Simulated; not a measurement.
## MoC, settings compared

Launch command:

```bash
dft run input.yaml --threads 1 --pin off --max-ram 2560MiB --backend cpu --events-out ev --progress --plain --runs-dir out
```

input.yaml:

```yaml
crystal:
  lattice:
    - [1.419397, 2.458466, 0.0]
    - [-1.419397, 2.458466, 0.0]
    - [0.0, 0.0, 2.772464]
  atoms:
    - { symbol: Mo, position: [0.0, 0.0, 0.0] }
    - { symbol: C, position: [0.66667, 0.66666, 0.5] }
  symmetry: { tolerance: 0.0003 }
kpoints:
  mp_grid: { grid: [7, 7, 6], shift: [0, 0, 0] }
magnetization:
  spin_polarized: false
scf:
  occupations: { method: fermi_dirac }
hamiltonian:
  pseudopotentials: { kind: paw }
  xc: r2scan
basis:
  ecutwfc: 500
output:
  forces: true
  stress: true
  eigenvalues: true
```

Origin of the cell: a known structure type with other elements, at an estimated volume, so it need not be a known compound.

The smearing width isn't typed, so it takes its default of 0.1 eV.

Output of this run (shortened):

```
SCF iter   1: F=—  HF=-5219.417718 eV  Δρ=1.27e-2  dr2=1.07e-2  dr2_τ=1.58e-1
SCF iter   2: F=—  HF=-5219.470870 eV  Δρ=7.27e-3  dr2=2.94e-3  dr2_τ=6.62e-4
SCF iter   3: F=—  HF=-5219.473330 eV  Δρ=3.88e-3  dr2=1.65e-3  dr2_τ=2.24e-4
SCF iter   4: F=—  HF=-5219.473884 eV  Δρ=6.89e-4  dr2=1.19e-4  dr2_τ=1.85e-5
SCF iter   5: F=—  HF=-5219.473865 eV  Δρ=1.29e-4  dr2=2.20e-6  dr2_τ=1.16e-7
SCF iter   6: F=—  HF=-5219.473864 eV  Δρ=2.21e-5  dr2=3.22e-8  dr2_τ=9.32e-9
SCF iter   7: F=-5219.473864 eV  HF=-5219.473864 eV  Δρ=2.87e-6  dr2=7.23e-10  dr2_τ=1.25e-10
SCF 1 converged in 7 iterations: F = -5219.473864 eV  dr2 = 7.23e-10
SCF converged after 7 iterations
Free energy (F): -5219.473864 eV
Harris-Foulkes:  -5219.473864 eV  (|F-HF|=1.37e-9)
Internal energy: -5219.458802 eV  (E = F + TS)
E sigma→0 (E₀):  -5219.466333 eV
Entropy (-TS):   -0.015062 eV (-7.531 meV/atom)
Fermi energy:    20.782608 eV
--- Per-component energies (eV) ---
  E_band       = -22.872662
  E_kinetic    = 535.483247
  E_local      = -804.401017  (includes V_loc(G=0)·N_el)
  E_nonlocal   = 167.683309
  E_hartree    = 266.879146
  E_xc         = -228.642702
  E_vxc        = -325.377343  (∫ρ·V_xc dr)
  E_paw        = -3317.522133  (= ΣΔE_a)
  E_vpaw       = -150.407812  (= ΣTr[D̂ρ^β])
  E_aug_tail   = 0.000008  (compensation charges beyond the density's cutoff)
  E_vtau       = 20.389019  (kinetic-family band-sum trace: ∫τ·v_τ [+ j·A + Jᵃ·Aᵃ] dr)
  E_ewald      = -1838.692681
  E_core_change = -0.245977  (= ΣΔE_core)
  E_smearing   = -0.015062  (= −TS)
  Σ components = -5219.473864   (vs F -5219.473864, Δ=0.00e0)
--- Forces (eV/Å), atoms counted from 1 ---
  atom   1  Mo     0.000000     0.000000     0.000000
  atom   2  C      0.000000     0.000000     0.000000
  max |Σ_I F_I| component: 3.47e-18 eV/Å
--- Stress (GPa, compression-positive) ---
       29.186008       0.000000       0.000000
        0.000000      29.186008       0.000000
        0.000000       0.000000      24.735498
  P = ⅓ Tr σ = 27.7025 GPa (277.025 kbar)
```

The same input was run again with these changes:

1. `basis.ecutwfc` 500 → "51.4 Ry"; `hamiltonian.hubbard` default → { sites: [{ species: Mo, l: d, u_eff: 2.0 }], double_counting: fll }; `scf.n_extra_bands` default → 8
2. `crystal.symmetry` { tolerance: 0.0003 } → { detect: false }; typed moments: none
3. `scf.eigensolver.kind` default → davidson
4. `hamiltonian.hubbard` default → { sites: [{ species: Mo, l: d, u_eff: 4.0 }], double_counting: fll }; `scf.eigensolver.kind` default → davidson; `accuracy` default → low

```json
{"run": "base", "end": "converged", "SCF iterations": "7", "P (GPa)": "27.70", "max force component (eV/Å)": "0.000", "moment (μB)": "–", "ΔE(σ→0) (meV/atom)": "0"}
{"run": "1", "end": "converged", "SCF iterations": "8", "P (GPa)": "27.68", "max force component (eV/Å)": "0.000", "moment (μB)": "–", "ΔE(σ→0) (meV/atom)": "–"}
{"run": "2", "end": "converged", "SCF iterations": "7", "P (GPa)": "27.70", "max force component (eV/Å)": "0.000", "moment (μB)": "–", "ΔE(σ→0) (meV/atom)": "0.00"}
{"run": "3", "end": "converged", "SCF iterations": "6", "P (GPa)": "27.70", "max force component (eV/Å)": "0.000", "moment (μB)": "–", "ΔE(σ→0) (meV/atom)": "0.00"}
{"run": "4", "end": "converged", "SCF iterations": "8", "P (GPa)": "27.73", "max force component (eV/Å)": "0.000", "moment (μB)": "–", "ΔE(σ→0) (meV/atom)": "–"}
```

Energies are compared only where functional, datasets, charge and starting cell are the same.

Not properties of the system: run 4 (too coarse or loose: `accuracy` = low).

Caveats of the base run: no moments, though an odd count or open d shells may carry them; the given cell is far from equilibrium, with atoms too close or a volume far off; the k mesh is coarse if the cell is a metal.

Time of the base run: 4 s on 1 thread of Arm Neoverse V2, with other jobs on the host, peak memory 0.33 GiB, from the program's own first density.
